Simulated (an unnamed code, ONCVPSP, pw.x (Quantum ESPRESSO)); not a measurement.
## From atom to crystal: ONCV potential for neodymium (Nd)

neodymium, optimised norm-conserving Vanderbilt (ONCV), made with ONCVPSP 4.0.1.1 (patched build) (LDA (Perdew-Wang 92), scalar-relativistic). Core [Kr] 4d10, reference 4f4 5s2 5p6 (charge +2). Waves: 5s: rc 2.25 bohr, ncon 4, nbas 8, qcut 4.4 1/bohr, 1 projector; 5p: rc 2.60 bohr, ncon 4, nbas 7, qcut 5.9 1/bohr, 3 projectors, debl 2.3 Ha; d scattering state at 0.02 Ha: rc 2.05 bohr, ncon 4, nbas 9, qcut 4.3 1/bohr, 2 projectors, debl 3.3 Ha; 4f: rc 1.65 bohr, ncon 3, nbas 8, qcut 11 1/bohr, 2 projectors, debl 0.5 Ha. Local part: polynomial inside 1.45 bohr (lpopt 5, dvloc0 0 Ha). Core correction: none.

In the d channel the program set the typed energies aside and used 0.050, 3.350 Ha. In the f channel the program set the typed energies aside and used -0.546, 0.250 Ha.

Crystal test: fcc Nd in pw.x 7.5, no spin, 13³ k-points, Fermi–Dirac smearing 0.01 Ry, cutoffs 125/500 Ry. The reference is all-electron LAPW (unnamed code) with the same functional, mesh and smearing; V0 and B0 come from Birch–Murnaghan fits to the pressures at five volumes. Errors are pseudo minus all-electron; Δ is the rms difference of the E(V) curves that follow from these fits, minima aligned, over ±6 % about the mean V0. Mesh and smearing are coarse, so the numbers serve the comparison and aren't converged zero-temperature values; the lattice is a test structure that the element need not adopt. Spin polarisation and strong correlation are left out, which matters for this element.

All-electron: a0 = 4.290 Å (V0 = 19.74 Å³/atom), B0 = 57.1 GPa.

Task: How far does the potential miss the all-electron equation of state?

Result: mean pressure error (GPa): +22.10. The pressure does not cross zero within the volumes sampled, so no fit is given. This is a poor potential for the solid. Note: ghosts flagged at negative energy: s at -48.1 eV; GHOST(+) flagged for p at 220.2 eV. A true bound ghost makes a file unfit for plane-wave use. Atomic configuration tests: 3 of 4 tests not solved or not reliable.

```tsv
V (Å³/atom)	P all-electron (GPa)	P pseudo (GPa)
18.728	3.49	30.26
19.221	1.65	25.93
19.714	0.08	22.04
20.207	-1.24	18.53
20.700	-2.37	15.33
```

Task: At the middle volume, how do free energy and pressure move when the wave cutoff is lowered (ecutrho kept at four times it)?

Result:

| cutoff (Ry) | shift of F (meV/atom) | shift of P (GPa) |
| --- | --- | --- |
| 56 | +642.3 | -5.43 |
| 75 | +107.7 | -4.73 |
| 100 | +2.0 | -0.15 |

Input at the middle volume:

```
&control
  calculation='scf', prefix='x', pseudo_dir='./', outdir='./tmp', tstress=.true., disk_io='none'
/
&system
  ibrav=0, nat=1, ntyp=1, ecutwfc=125, ecutrho=500, nbnd=15,
  occupations='smearing', smearing='fd', degauss=0.01
/
&electrons
  conv_thr=1e-09, mixing_beta=0.4, electron_maxstep=70
/
ATOMIC_SPECIES
Nd 1.0 Nd.UPF
CELL_PARAMETERS angstrom
  0.00000000 2.14411587 2.14411587
  2.14411587 0.00000000 2.14411587
  2.14411587 2.14411587 0.00000000
ATOMIC_POSITIONS crystal
Nd 0.0000 0.0000 0.0000
K_POINTS automatic
13 13 13 0 0 0
```

```bash
pw.x < Nd.scf.in > Nd.scf.out
```

Lines of the output:

```
Message from routine setup:
     using ibrav=0 with symmetry is DISCOURAGED, use correct ibrav instead
     lattice parameter (alat)  =       5.7301  a.u.
     unit-cell volume          =     133.0367 (a.u.)^3
     number of electrons       =        14.00
     number of Kohn-Sham states=           15
     kinetic-energy cutoff     =     125.0000  Ry
     charge density cutoff     =     500.0000  Ry
     scf convergence threshold =      1.0E-09
     Exchange-correlation= SLA  PW   NOGX NOGC
     number of k points=    84  Fermi-Dirac smearing, width (Ry)=  0.0100
     iteration #  1     ecut=   125.00 Ry     beta= 0.40
     total energy              =    -118.11891102 Ry
     estimated scf accuracy    <       6.18903429 Ry
     iteration #  2     ecut=   125.00 Ry     beta= 0.40
     total energy              =    -117.72997054 Ry
     estimated scf accuracy    <       1.30235005 Ry
     iteration #  3     ecut=   125.00 Ry     beta= 0.40
     total energy              =    -117.81129562 Ry
     estimated scf accuracy    <       0.11348727 Ry
     iteration #  4     ecut=   125.00 Ry     beta= 0.40
     total energy              =    -117.83655727 Ry
     estimated scf accuracy    <       0.15374599 Ry
     iteration #  5     ecut=   125.00 Ry     beta= 0.40
     total energy              =    -117.85092320 Ry
     estimated scf accuracy    <       0.00623219 Ry
     iteration #  6     ecut=   125.00 Ry     beta= 0.40
     total energy              =    -117.85390526 Ry
     estimated scf accuracy    <       0.00530704 Ry
     iteration #  7     ecut=   125.00 Ry     beta= 0.40
     total energy              =    -117.85442787 Ry
     estimated scf accuracy    <       0.00022328 Ry
     iteration #  8     ecut=   125.00 Ry     beta= 0.40
     total energy              =    -117.85451459 Ry
     estimated scf accuracy    <       0.00004820 Ry
     iteration #  9     ecut=   125.00 Ry     beta= 0.40
     total energy              =    -117.85452067 Ry
     estimated scf accuracy    <       0.00000135 Ry
     iteration # 10     ecut=   125.00 Ry     beta= 0.40
     total energy              =    -117.85452111 Ry
     estimated scf accuracy    <          3.9E-09 Ry
     iteration # 11     ecut=   125.00 Ry     beta= 0.40
     total energy              =    -117.85452112 Ry
     estimated scf accuracy    <          3.2E-09 Ry
     iteration # 12     ecut=   125.00 Ry     beta= 0.40
     the Fermi energy is    22.0657 ev
!    total energy              =    -117.85452112 Ry
     estimated scf accuracy    <          4.3E-11 Ry
     smearing contrib. (-TS)   =      -0.00373806 Ry
     The total energy is F=E-TS. E is the sum of the following terms:
     one-electron contribution =      -9.28243657 Ry
     hartree contribution      =      16.93405723 Ry
     xc contribution           =     -14.60912283 Ry
     ewald contribution        =    -110.89328089 Ry
     convergence has been achieved in  12 iterations
          total   stress  (Ry/bohr**3)                   (kbar)     P=      220.41
     Message from routine punch:
     Nothing written, as per user request (disk_io='none')
```

The run at the middle volume (84 k-points, 12 iterations) took about 3.8 min on one core of a shared host (Neoverse-N1, 64 threads, 124 GiB, load 59).
